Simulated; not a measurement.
An ordered 4-atom cell of Cd2SeO on the zincblende lattice (P-4m2), relaxed with r2SCAN: 3 runs in a plane-wave code, each a construction of maximally localised Wannier functions. Space group P-4m2 (No. 115), tetragonal; conventional cell a = 4.017 Å, c = 5.361 Å, 21.63 Å³ an atom. O is surrounded by 4 Cd at 2.25 Å; Cd is surrounded by 2 O at 2.25 Å and 2 Se at 2.62 Å; Se is surrounded by 4 Cd at 2.62 Å. The calculation is spin-unpolarised, and the structure need not be a phase that has been made.

```
CELL_PARAMETERS angstrom
4.01694 0.00000 0.00000
0.00000 4.01694 0.00000
0.00000 0.00000 5.36109
ATOMIC_POSITIONS crystal
O 0.00000 0.00000 0.00000
Cd 0.00000 0.50000 0.81257
Se 0.50000 0.50000 0.50000
Cd 0.50000 0.00000 0.18743
```

Windows count from the top of the filled bands, or the Fermi level where a functional gives no gap; a dash means that no such window was set (without an outer window there is no disentanglement).

```csv
functional,SCF mesh,trial orbitals,functions,mesh,window (eV),frozen (eV),Ω total (Å²),Ω invariant (Å²),largest spread (Å²),least projectability,"interpolation miss of the model's filled bands (eV, to the nearest computed level)"
PBE,6×6×4,Cd d,10,4×4×4,–,–,9.13,9.01,1.16,0.84,0.013
HSE06,4×4×4,"O s, O p, Se s, Se p",8,4×4×4,–,–,13.52,12.78,2.09,0.74,–
HSE06,4×4×4,Cd d,10,4×4×4,–,–,8.62,8.53,1.11,0.82,–
```

The runs are scalar-relativistic, without spin-orbit coupling.

Time and hardware: 3 timed runs behind this (inputs of 4 atoms) took 7.5 s to 2.3 min of wall time each, on 4 threads of Arm Neoverse V1. Launch command: `dft run input.yaml --threads 4 --pin off --max-ram 3686MiB --backend cpu --events-out ev --progress --plain --runs-dir out`. The hosts were shared, so the times are rough. The program was a development build.
